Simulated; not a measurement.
**Two states of VClO**

```
V Cl O
1.0
     3.92890    0.00000    0.00000
    -0.44357    8.39589    0.00000
     0.00000    0.00000   15.66704
V Cl O
4 4 4
Direct
  0.00858 0.98414 0.16841
  0.97439 0.84079 0.35386
  0.49314 0.86951 0.02162
  0.47887 0.71913 0.22314
  0.01551 0.24049 0.11402
  0.00625 0.10406 0.29724
  0.48978 0.60710 0.07975
  0.48906 0.47035 0.26264
  0.02229 0.93369 0.04161
  0.01568 0.78535 0.23440
  0.48667 0.94122 0.15367
  0.49416 0.79883 0.34374
```

Single point with PBE, with U_eff = 6.11 eV on V d (all-electron-ortho-atomic projectors). Cutoff 420 eV, PAW datasets, 5×2×1 (shifted by 0.5, 0.5, 0 steps) k mesh, cold filling (width 0.0312 eV).

State A: V1 up, V2 up, V3 up, V4 up (collinear spin). State B: V1 up, V2 down, V3 up, V4 down (collinear spin).

Question: Which state is lower, and how do they differ?

Answer: State A is lower by 2.4 meV an atom at zero smearing.

```
state  free energy (meV/atom)  largest moment in a small sphere (μB)  net moment (μB/cell)  gap on mesh (eV)  pressure (GPa)  largest force (eV/Å)
    A                     0.0                                   1.82                  8.00              0.51             1.1                  3.14
    B                     2.4                                   1.81                  0.00              0.55             1.1                  3.16
```

Origin: a slab in vacuum, so it need not be a known compound. Caveats: the exchange-correlation potential is rough where the density is thin; an odd or shifted mesh can miss the band edges, so this level's true gap may be smaller; atoms or cell far from equilibrium; stress is the mean over slab and vacuum.

Timing: of two timed runs behind this (inputs of 12 atoms), the shorter needed 3.2 min of wall time and the longer 3.4 min, on 2 threads (processor not recorded). The program was a development build.
